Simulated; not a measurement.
The system is CrF2.

```xyz
3
Lattice="3.0365 0.0000 0.0000 -1.5182 2.6297 0.0000 0.0000 0.0000 4.8985" Properties=species:S:1:pos:R:3 pbc="T T T"
Cr    0.0000    0.0000    0.0000
F     0.0000    1.7531    1.2344
F     1.5182    0.8766    3.6641
```

Measurements of this composition are mostly on another form, of space group No. 14.

Base run:

- Program: an electronic-structure code
- Functional: PBE
- Potentials or basis: built-in PAW
- Cutoff: 420 eV
- Density cutoff: 1680 eV
- k mesh: 7 × 7 × 5
- Occupations: fermi-dirac, width 0.05 eV
- Spin: collinear spin, ferromagnetic start
- Starting moments: [3.0, 0.0, 0.0] μB

Its results: band gap on the k mesh none (metal or under the smearing width); pressure 1.2 GPa; net moment 4.00 μB per cell; site moments Cr +3.24; F +0.06 μB; largest force 1.057 eV/Å.

**Question.** After a change of settings the same cell gave: band gap on the k mesh none (metal or under the smearing width); pressure 5.3 GPa; net moment 4.00 μB per cell; site moments Cr +3.26; F +0.05 μB; largest force 0.869 eV/Å. Which change was it?
A. functional from PBE to r2SCAN; cutoff from 420 eV to 500 eV; density cutoff from 1680 eV to 2000 eV
B. functional from PBE to BLYP
C. functional from PBE to revPBE
D. functional from PBE to RPBE

**Answer.** D.

RPBE binds less tightly than PBE, so the same cell stands under more pressure.

Caveats: a cell with one magnetic atom can't hold antiferromagnetic order, which such compounds often take; semilocal functionals often make such compounds metallic where correlation or magnetic order opens a gap, which also shifts bond lengths; forces of over 1 eV/Å show positions far from the minimum, so gaps and moduli don't describe the material at rest (some runs); the potentials were made for another functional, which shifts forces and pressure (some runs); the PAW data sets come from PBE, with cores solved anew for the run's functional, which leaves a small shift of forces and pressure (some runs).

Not every run made on this cell is shown here.

Timing: 7 timed runs behind this (inputs of 3 atoms) took 3.6 to 39 s of wall time each (median 3.8 s), on 2 threads of Arm Neoverse V2. For example: RPBE band structure, 3.6 s; PBE band structure, 3.6 s; BLYP band structure, 3.8 s; LDA band structure, 4.5 s; revPBE band structure, 5 s; r2SCAN band structure, 39 s. Launch command: `dft run input.yaml --threads 2 --pin off --max-ram 5632MiB --backend cpu --events-out ev --progress --plain --runs-dir out`. This isn't a like-for-like benchmark. The hosts were shared, so the times are rough. The program was a development build.
